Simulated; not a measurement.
**Is this P2C3 structure a true minimum?**

The structure comes from a generated guess, relaxed at this level; another structure or a mixture of phases may lie lower.

The calculation used DFT PBE, scalar-relativistic, plane waves, PAW. Settings: cutoff 420 eV, Γ-centred mesh 12×12×8 on the computed 5-atom cell, Gaussian smearing of 0.10 eV; no spin polarisation.

The cell below (5 atoms, space group P321 (No. 150)) is relaxed within its symmetry.

```
P C
1.0
     3.86450    0.00000    0.00000
    -1.93225    3.34675    0.00000
     0.00000    0.00000    4.65374
P C
2 3
Direct
  0.33333 0.66667 0.23880
  0.66667 0.33333 0.76120
  0.22755 0.22755 0.00000
  0.77245 0.00000 0.00000
  0.00000 0.77245 0.00000
```

For the test a repeat of it with 10 atoms (edges 3.86, 4.65, 6.69 Å) was strained at random (σ = 1.5 % a component), the atoms were moved at random (σ = 0.05 Å), and all was relaxed again on a coarse 6×6×4 mesh (in the run’s order of axes) with 0.20 eV smearing, with no symmetry imposed.

Weakly bound directions are ill-defined at this level, which has no dispersion term.

**Question.** Does it come back?

**Answer.** It returns, within 2 meV/atom of the unmoved cell on that mesh and with the same symmetry when read at 0.1 Å (C2 at 0.01 Å, so small strains and shifts remain). No instability shows in this cell; modes of other wave vectors, which need another repeat, aren't tested.

Wall time of the runs, where recorded: PBE single point (10 atoms), 18 s; PBE cell relaxation (2 runs, 5 to 10 atoms), 2.7 to 6 min each. They ran on one thread of Intel Xeon at 2.7 GHz. Launch command: `dft run input.yaml --threads 1 --pin off --max-ram 2560MiB --backend cpu --events-out ev --progress --plain --runs-dir out`. This isn't a like-for-like benchmark. The hosts were shared, and the program was a development build.
